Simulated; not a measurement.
# In in Co(0001), 2x2: scattering by a point defect, part 2 of 4

How strong a scatterer is In in Co(0001), 2x2, and does relaxation matter?

unnamed code; plane-wave DFT, PBE, PAW files, collinear spin; ballistic transport by layer matching (Landauer), zero bias; PAW set soft_1 (the session's first sound run).

So far. Step 2 (Transmission at ideal sites): Transmission over k1 and k2. At 0.0000 eV from the Fermi level, spin down.

## 2. Transmission at ideal sites (continued)

Open channels over k1 and k2. At 0.0000 eV from the Fermi level, spin down.

Ten even steps from '_' (4.0) to '@' (11.0):
```
________________::____::
____..........______==__
____............________
____....======....____::
____....==@@@@==....____
____....==@@@@@@==....__
______....==@@@@==....__
__::____....======....__
__________............__
____==______..........__
__::____::______________
________________________
```
Columns: k1 (b1) from -0.5 to 0.417; rows upwards: k2 (b2) from -0.5 to 0.417.

Spin density in the ca plane at fractional y = 0.333, with atoms of Co and In within 0.2 Å of it.

Ten even steps from '0' (0.0 e/Å³) to '9' (5.0 e/Å³), each cell a mean:
```
00000000000000000000000000000000000000000000
00000000000000000000000000000000000000000000
00000000000000000000000000000000000000000000
01551000000004610000000035100000000372000000
01661000000005710000000037200000000383000000
00110000000001100000000001000000000010000000
00000000000000000000000000000000000000000000
00000000000000000000000000000000000000000000
00000000000000000000000000000000000000000000
00220000000002200000000000000000000121000000
01781000000006820000000000000000000493000000
00330000000002310000000000000000000141000000
00000000000000000000000000000000000000000000
```
Columns run along c (16.0 Å, from fractional 0.26 to 0.74 of the cell), rows up along a (5.0 Å). Atoms in or near the plane, at fractional coordinates: Co at (0.28, 0.17), Co at (0.28, 0.67), Co at (0.41, 0.17), Co at (0.41, 0.67), In at (0.53, 0.17), Co at (0.53, 0.67), Co at (0.66, 0.17), Co at (0.66, 0.67).

Electrostatic potential energy in the ca plane at fractional y = 0.333, with atoms of Co and In within 0.2 Å of it. With pseudopotentials it is smooth inside the atoms' cores, unlike the true potential.

Ten even steps from '0' (-28 eV) to '9' (19 eV), each cell a mean:
```
99999996358999999963489988899744799999997447
99889996458998899974589987899745899888997547
95225998789962148997899721489988997313899889
71001799999820006999998300059999994000499999
71001799999820006999998300059999993000499999
94114899899951138998999610379988996202799889
99779997568997789975689977899755899878998558
99999995358999999963479988899644799999997447
98557997679985579986689754589866899656998668
83002899999940027999998421258999995101699999
71000699999810005999997211148999993000499999
82002799999830017999997311258999995000599999
97447998779984469987788643479877998535898778
```
Columns run along c (16.0 Å, from fractional 0.26 to 0.74 of the cell; values clipped at the 3rd and 97th percentile), rows up along a (5.0 Å). Atoms in or near the plane, at fractional coordinates: Co at (0.28, 0.17), Co at (0.28, 0.67), Co at (0.41, 0.17), Co at (0.41, 0.67), In at (0.53, 0.17), Co at (0.53, 0.67), Co at (0.66, 0.17), Co at (0.66, 0.67).

Valence density in the ca plane at fractional y = 0.333, with atoms of Co and In within 0.2 Å of it. It is the smooth field of the valence electrons, not physical close to the nuclei.

Values in e/Å³, 7 rows by 16 columns, each cell a mean:
```
 0  0  1  1  0  0  1  1  0  0  1  1  0  0  0  1
 3  6  0  0  3  6  0  0  2  7  0  0  2  7  0  0
 6 13  0  0  5 14  0  0  4 15  0  0  3 16  0  0
 0  1  1  1  0  1  0  1  0  1  0  1  0  1  0  1
 1  1  1  1  1  1  0  1  1  1  0  1  1  1  0  1
 7 14  0  0  6 15  0  0  3  6  0  0  4 17  0  0
 2  4  0  0  2  4  0  0  1  3  0  0  1  5  0  0
```
Columns run along c (16.0 Å, from fractional 0.26 to 0.74 of the cell), rows up along a (5.0 Å). Atoms in or near the plane, at fractional coordinates: Co at (0.28, 0.17), Co at (0.28, 0.67), Co at (0.41, 0.17), Co at (0.41, 0.67), In at (0.53, 0.17), Co at (0.53, 0.67), Co at (0.66, 0.17), Co at (0.66, 0.67).

Nearest the Fermi level spin up passes 2.13 of 2.33 channels of the lower lead and spin down 2.55 of 5.01.

## 3. Resistance at ideal sites

This step: plane-wave DFT, PBE, PAW files, collinear spin; ballistic transport by layer matching (Landauer), zero bias; area resistance of the defect plane and resistivity an atomic per cent; PAW set soft_1.

This step gave:

| Quantity | Value |
| --- | --- |
| area resistance | 0.1855 fΩ m² |
| T over the leads' mean channel count | 0.6402 |
| spin asymmetry γ | 0.6378 (R down - R up) / (R down + R up) |
| resistivity per at.% scaled from this dense plane, with the factor 3/4 for isotropic scattering | 2.722 µΩ cm |

Averaged over the energies near the Fermi level, 64.0 % of the channels pass, which makes 0.186 fΩ m².

By hand, with means over the energies near the Fermi level: RA per spin = A (h/e²)(1/T − ½[1/N₁ + 1/N₂]); spin up: 21.74×10⁻²⁰ m² × 25 813 Ω × (1/2.121 − ½[1/2.319 + 1/2.319]) = 0.227 fΩ m²; spin down: 21.74×10⁻²⁰ m² × 25 813 Ω × (1/2.650 − ½[1/5.132 + 1/5.132]) = 1.02 fΩ m². The spins conduct in parallel, so 1/RA = 1/0.227 + 1/1.02 and RA = 0.186 fΩ m²; γ = (1.02 − 0.227)/(1.02 + 0.227) = 0.64.

Measured cost of this study's runs, whether or not they are used above (PBE, spin-polarised, InCo63, 64 atoms, k-mesh 5×5×1, cutoff 420 eV), all on 4 threads of Arm Neoverse V1, shared host:

| run | runs | wall time |
| --- | --- | --- |
| SCF and transmission | 2 | 24 to 26 min each |
| relaxation of atoms | 1 | 59 min |

(Continued in part 3 of 4.)

[Logs are printed without paths, hosts, clocks, repeated set-up lines and the standing remarks that a program may print on its own settings, such as how far it seeks lower states.]

[Hosts, paths, dates, database ids (printed as entryN), source tags and the programs' standing remarks are cut or masked in the printed files.]
